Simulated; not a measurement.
Structure search: one BP2 candidate

Computed with DFT PBE, scalar-relativistic, plane waves, PAW. Cutoff 420 eV, Gaussian smearing, Γ-centred meshes. Cell and atoms relax first on a coarse mesh, the cell is then made exact in the group found at 0.06 to 0.08 Å, and last on a converged mesh; the steps can't lower the symmetry of their start. No spin polarisation.

Recipe of this trial structure of BP2: species swapped into a database cell of PI2 (P-1, No. 2), with B on the P sites and P on the I sites. The dimensions are guesses.

```yaml
crystal:
  lattice:
    - [3.36843, 0.00000, 0.00000]
    - [0.76045, 5.26417, 0.00000]
    - [1.54287, 0.67799, 5.28464]
  atoms:
    - { symbol: B, position: [0.60700, 0.13950, 0.96280] }
    - { symbol: B, position: [0.39300, 0.86050, 0.03720] }
    - { symbol: P, position: [0.44239, 0.22834, 0.66245] }
    - { symbol: P, position: [0.55761, 0.77166, 0.33755] }
    - { symbol: P, position: [0.18239, 0.30850, 0.19424] }
    - { symbol: P, position: [0.81761, 0.69150, 0.80576] }
```

Formation energies are uncorrected and refer to the elements' standard structures at the same level. The references include black phosphorus.

Question: What does it relax into?

Answer: The symmetry stays P-1 (No. 2). The volume per atom shrinks by 10.7 %, from 15.6 to 14.0 Å³. The shortest distance goes from 1.68 Å (B–B) to 1.74 Å (B–B). The end is written in a standard setting, so origin, axes and order of atoms can differ from the start's. Conventional cell: a = 3.274 Å, b = 5.009 Å, c = 5.500 Å, α = 74.8°, β = 89.3°, γ = 74.5°. B has 1 B at 1.74 Å and 3 P at 1.97–1.99 Å; around P on its first site lie 1 B at 1.98 Å, 1 P at 2.18 Å and 1 P at 2.37 Å; around P on its second site lie 2 B at 1.97–1.99 Å, 1 P at 2.20 Å and 1 P at 2.37 Å.

```cif
data_structure
_symmetry_space_group_name_H-M 'P 1'
_symmetry_Int_Tables_number 1
_cell_length_a 3.2745
_cell_length_b 5.0086
_cell_length_c 5.5002
_cell_angle_alpha 74.827
_cell_angle_beta 89.279
_cell_angle_gamma 74.462
_cell_volume 83.72
loop_
_atom_site_label
_atom_site_type_symbol
_atom_site_fract_x
_atom_site_fract_y
_atom_site_fract_z
_atom_site_occupancy
B1 B 0.48358 0.05307 0.83549 1
B2 B 0.51642 0.94693 0.16451 1
P1 P 0.50769 0.45630 0.70469 1
P2 P 0.49231 0.54370 0.29531 1
P3 P 0.04881 0.90966 0.70585 1
P4 P 0.95119 0.09034 0.29415 1
```

Question: How does it come out in energy, and is it a metal?

Answer:

* Formation energy: +0.07 eV/atom
* Gap on the 10×8×6 mesh of the 6-atom cell: 0 eV (a metal)

A positive value: parting into the elements would lower its energy.

The last run used Gaussian smearing of 0.10 eV. The reference form of P is held partly by dispersion forces, which this level lacks. A structure relaxed within its symmetry needn't be a true minimum. Another cell of the same search, in P3m1, lies 177 meV/atom lower, so this cell isn't the stable form at this level.

Run times: 3 of the runs behind this (PBE cell relaxation; inputs of 6 atoms) took 48 s to 2.8 min of wall time each, on one thread of Intel Xeon at 2.7 GHz. Launch command: `dft run input.yaml --threads 1 --pin off --max-ram 2560MiB --backend cpu --events-out ev --progress --plain --runs-dir out`. The hosts were shared, so the times are rough. The program was a development build.
